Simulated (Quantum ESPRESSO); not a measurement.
## CuO under changes of volume

One of the cells (9.643 Å³/atom); the others are scaled copies at fixed shape and fractional positions:

```xyz
2
Lattice="2.8363 0.0000 0.0000 -1.4182 2.4563 0.0000 0.0000 0.0000 2.7681" Properties=species:S:1:pos:R:3 pbc="T T T"
Cu    0.0000    0.0000    0.0000
O     1.4182    0.8188    1.3841
```

Measurements of this composition are mostly on another form, of space group No. 15.

```yaml
Program: Quantum ESPRESSO 7.5
Functional: PBEsol
Potentials_or_basis: GBRV 1.5 PBEsol
Cutoff: 762 eV
Density_cutoff: 6095 eV
k_mesh: 11 × 11 × 10
Occupations: fermi-dirac, width 0.05 eV
Spin: no spin polarisation
```

```csv
volume (Å³/atom),energy over the lowest point (meV/atom),pressure (GPa)
9.064,0.64,2.3
9.257,0.00,-1.9
9.450,4.16,-5.7
9.643,12.57,-9.0
9.836,24.73,-11.9
10.028,40.23,-14.6
10.221,?,?
```

Task: What does the run at 10.221 Å³/atom give?

Result: Energy over the lowest point 58.65 meV/atom; pressure -16.8 GPa.

Worked out: A Birch-Murnaghan fit of order 3 (a polynomial in V^(-2/3)) to the other rows has its minimum at 9.18 Å³/atom with B0 = V·E''(V) = 197 GPa and B' = 4.5 at fixed shape and positions, which overstates the stiffness. It gives 58.79 meV/atom at 10.221 Å³/atom, against the run's 58.65, and -dE/dV = -16.6 GPa, against -16.8.

Energies are extrapolated to zero smearing.

Caveats: an odd number of electrons without spin polarisation forces a metal; a magnetic or distorted state may lie lower; the run has no spin polarisation.

Run times: 7 timed runs behind this (PBEsol single point; inputs of 2 atoms) needed 24 to 40 s of wall time each (median 27 s), on one thread of Arm Neoverse V1. Launch command: `OMP_NUM_THREADS=1 pw.x -in pw.in > pw.out`. The hosts were shared, so the times are rough.
